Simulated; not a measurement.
# PW: the change of pressure with volume ratio

All results are calculated. Plane-wave density functional theory, PAW datasets, Gaussian smearing 0.05 eV: equation of state, the given cell scaled in volume with shape and atoms relaxed at each volume.

The cell before it is scaled or strained (space group P6_3/mmc, No. 194):
```
CELL_PARAMETERS angstrom
3.19820 0.00000 0.00000
-1.59910 2.76970 0.00000
0.00000 0.00000 6.42960
ATOMIC_POSITIONS crystal
W 0.00000 0.00000 0.00000
W 0.00000 0.00000 0.50000
P 0.33330 0.66670 0.25000
P 0.66670 0.33330 0.75000
```

Settings of every row: paw set soft_2; functional PBEsol; spin treatment none; moment partition spheres; spin axis none; wave cutoff 420 eV; k mesh 10x10x6; symmetry use detected.

Atom hubbard u: 0 on all atoms.

Limits: no spin-orbit coupling, which can matter with elements this heavy; the cell comes from a prototype or a list of computed structures and needn't be the stable phase.

```csv
row,volume ratio,V (Å³/atom),pressure (GPa),energy above given cell (meV per atom)
1,0.96,13.669,11.282,19.35
2,0.98,13.954,5.335,4.67
3,1,14.239,?,?
4,1.02,14.523,-4.812,4.35
5,1.04,14.808,-9.121,16.79
```

Question: what pressure should row 3 give?

Worked fit of pressure. Take u = (V_r/V)^(2/3) − 1 with V_r = 14.239 Å³ an atom, which is twice the finite (Eulerian) strain; such expansions in the strain, on which the Birch-Murnaghan equation of state is built, carry the rest volume and the bulk modulus. The shown rows have u = 0.02761, 0.01357, -0.01308, -0.02578. Least squares give pressure = −0.0187 + 380.225 × u + 1053 × u² GPa; a straight line predicts inner rows, each left out in turn, worse (root mean square 0.43 against 0.0003 GPa). All shown rows lie on it to the printed digit. The pressure vanishes at u = 0.0000, or V = 14.24 Å³ an atom, and there the bulk modulus with shape and atoms relaxed is B = −V dP/dV = (2/3)(1 + u) dP/du = 254 GPa. The withheld row has u = 0, so the fit gives −0.0187 + 380.225 × (0) + 1053 × (0)² = -0.019 GPa.

The calculation gave -0.004 GPa. The fit lies 0.015 GPa (380 % of the value, 0.074 % of the column's range) below it; its largest miss of a shown row is 0.000 GPa.

The other values of row 3: energy above given cell 0 meV per atom.

Wall times with 4 atoms in the input, where recorded: PBEsol fixed-volume relaxation (4 runs), 8 to 9.1 s each; PBEsol single point, 9.7 s. They ran on 4 threads (processor not recorded). Launch command: `dft run input.yaml --threads 4 --pin off --max-ram 4096MiB --backend cpu --events-out ev --progress --plain --runs-dir out`. Each time covers all that its run computed. The program was a development build.
